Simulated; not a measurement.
Crystal: TiAs.

```xyz
2
Lattice="0.0000 2.8816 2.8816 2.8816 0.0000 2.8816 2.8816 2.8816 0.0000" Properties=species:S:1:pos:R:3 pbc="T T T"
Ti    0.0000    0.0000    0.0000
As    4.3224    4.3224    4.3224
```

The cell was built by a generator and needn't be a form met in nature.

```yaml
Program: an electronic-structure code
Task: relaxation of cell and atoms
Functional: r2SCAN
Potentials_or_basis: built-in PAW
Cutoff: "500 eV (not typed: the program's choice for these potentials)"
k_mesh: 8 × 8 × 8
Occupations: fermi-dirac, width 0.05 eV
Spin: no spin polarisation
Hubbard_terms: Ti d U = 6 eV
```

At the start: volume 23.93 Å³/atom.

Question: How do energy, volume and symmetry change on relaxing?

Answer: It ends after 4 steps and the volume is 25.20 Å³/atom (+5.3 %); space group F-43m (No. 216, to 0.05 Å).

Step by step:
```csv
step,energy change (eV),largest force (eV/Å),volume (Å³)
1,0.0000,0.0000,47.85
2,-0.0297,0.0000,50.68
3,-0.0302,0.0000,50.40
4,-0.0310,0.0000,50.40
```

Final structure:
```xyz
2
Lattice="0.0000 2.9319 2.9319 2.9319 0.0000 2.9319 2.9319 2.9319 0.0000" Properties=species:S:1:pos:R:3 pbc="T T T"
Ti    0.0000    0.0000    0.0000
As    4.3978    4.3978    4.3978
```

Caveat: the plane-wave basis is chosen anew once the cell has moved, so the energies of steps on either side of that aren't comparable; U without spin polarisation on a metal has little footing; the PAW data sets come from PBE, with cores solved anew for the run's functional, which leaves a small shift of forces and pressure; the U is typed as a test and isn't derived for this compound.

Run time: the r2SCAN+U cell relaxation behind this (2 atoms in its input) took 19 s on 2 threads of Intel Xeon Platinum 8375C (Ice Lake), with a peak memory of 0.57 GiB. Launch command: `dft run input.yaml --threads 2 --pin off --max-ram 5632MiB --backend cpu --events-out ev --progress --plain --runs-dir out`. The host was shared, and the program was a development build.
